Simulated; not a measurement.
CsCl-type PaTe

Method: PBE, scalar-relativistic; collinear spin; PAW, 420 eV, 10×10×10 k-mesh, Gaussian smearing of 0.05 eV. The datasets are the program's generated set soft_2.

```
CELL_PARAMETERS angstrom
3.73647 0.00000 0.00000
0.00000 3.73647 0.00000
0.00000 0.00000 3.73647
ATOMIC_POSITIONS crystal
Pa 0.00000 0.00000 0.00000
Te 0.50000 0.50000 0.50000
```

This is a trial structure: such lanthanide and actinide compounds mostly take the rock-salt structure.

Magnetic state: ferromagnetic, site spin moments Pa 0.83 μB.

Cell and atoms are those of this level's equilibrium.

The cell has space group Pm-3m (read at 0.01 Å). In it the stress is 0.00, 0.00, 0.00, 0.00, 0.00, 0.00 GPa and the largest force component 0.000 eV/Å. Each change below starts from this cell, without further relaxation. Stress is in GPa, positive in compression, in the order xx, yy, zz, yz, xz, xy; energies are counted from the cell above and are free energies with the smearing's entropy, which match forces and stress in a metal.

What happens when atom 2 (Te) is moved by 0.05 Å along x?

The energy changes by 6.0 meV per cell, and the force on it along the shift is -0.240 eV/Å (−F/u = 4.79 eV/Å²). Stress: 0.05, 0.08, 0.08, 0.00, 0.00, 0.00.
| atom | Fx (eV/Å) | Fy | Fz |
| --- | --- | --- | --- |
| Pa1 | 0.240 | 0.000 | 0.000 |
| Te2 | -0.240 | 0.000 | 0.000 |
In a harmonic crystal the energy would rise by −½F·u = ½ × 4.79 × 0.05² eV = 6.0 meV, which matches.

What happens when atom 1 (Pa) is moved by 0.20 Å along x?

The energy changes by 96.3 meV per cell, and the force on it along the shift is -0.968 eV/Å (−F/u = 4.84 eV/Å²). Stress: 0.84, 1.33, 1.33, 0.00, 0.00, 0.00. Spin moments: Pa 0.79 μB.
| atom | Fx (eV/Å) | Fy | Fz |
| --- | --- | --- | --- |
| Pa1 | -0.968 | 0.000 | 0.000 |
| Te2 | 0.968 | 0.000 | 0.000 |
In a harmonic crystal the energy would rise by −½F·u = ½ × 4.84 × 0.20² eV = 96.8 meV, which matches.

A single strain component, atoms carried along, gave the stress -0.55, -1.54, -0.55, 0.00, 0.00, 0.00. Which component, and about how large?

An engineering strain of 1 % in yy; the energy changes by 2.5 meV per cell.

What stress follows from an engineering strain of 2 % in xy, atoms carried along?

0.02, 0.02, 0.07, 0.00, 0.00, -1.03 GPa; the energy changes by 3.4 meV per cell.
The change of the stress over the strain gives a clamped-atom stiffness of about 51 GPa for this component.
In a harmonic crystal the energy would rise by V(½Cε² − σ₀ε), with σ₀ the stress of the unstrained cell, = 3.3 meV, which matches.

All atoms and the cell are disturbed at random:
```
CELL_PARAMETERS angstrom
3.79936 0.02466 -0.01677
0.02466 3.69055 -0.02670
-0.01677 -0.02670 3.77463
ATOMIC_POSITIONS crystal
Pa 0.98435 0.96521 0.01758
Te 0.51565 0.53479 0.48242
```
Give the energy change, the stress and the forces.

227.3 meV per cell; stress 0.61, 2.57, 1.10, -1.79, -0.62, 1.58 GPa. Spin moments: Pa 0.77 μB.
```
atom  Fx (eV/Å)      Fy      Fz
 Pa1      0.561   1.193  -0.631
 Te2     -0.561  -1.193   0.631
```

All atoms and the cell are disturbed at random:
```xyz
2
Lattice="3.7203 0.0266 -0.0133 0.0266 3.7471 0.0448 -0.0133 0.0448 3.7061" Properties=species:S:1:pos:R:3 pbc="T T T"
Pa    0.0621   -0.0478   -0.0724
Te    1.8047    1.9571    1.9412
```
Give the energy change, the stress and the forces.

120.7 meV per cell; stress 2.43, 1.78, 2.79, -0.19, -0.91, -1.75 GPa. Spin moments: Pa 0.74 μB.
```
atom  Fx (eV/Å)      Fy      Fz
 Pa1     -0.696   0.486   0.688
 Te2      0.696  -0.486  -0.688
```

 Scalar-relativistic only: spin–orbit splittings of the heavy atoms' levels are missing. The run wasn't fully tested for a lower electronic state. Site moments are of spin, integrated over atomic spheres.

Run times: 7 timed runs behind this (inputs of 2 atoms) took 7 to 45 s of wall time each (median 11 s), on 2 threads of AMD EPYC 9R45 (Zen 5). Launch command: `dft run input.yaml --threads 2 --pin off --max-ram 3072MiB --backend cpu --events-out ev --progress --plain --runs-dir out`. The hosts were shared, and the program was a development build.
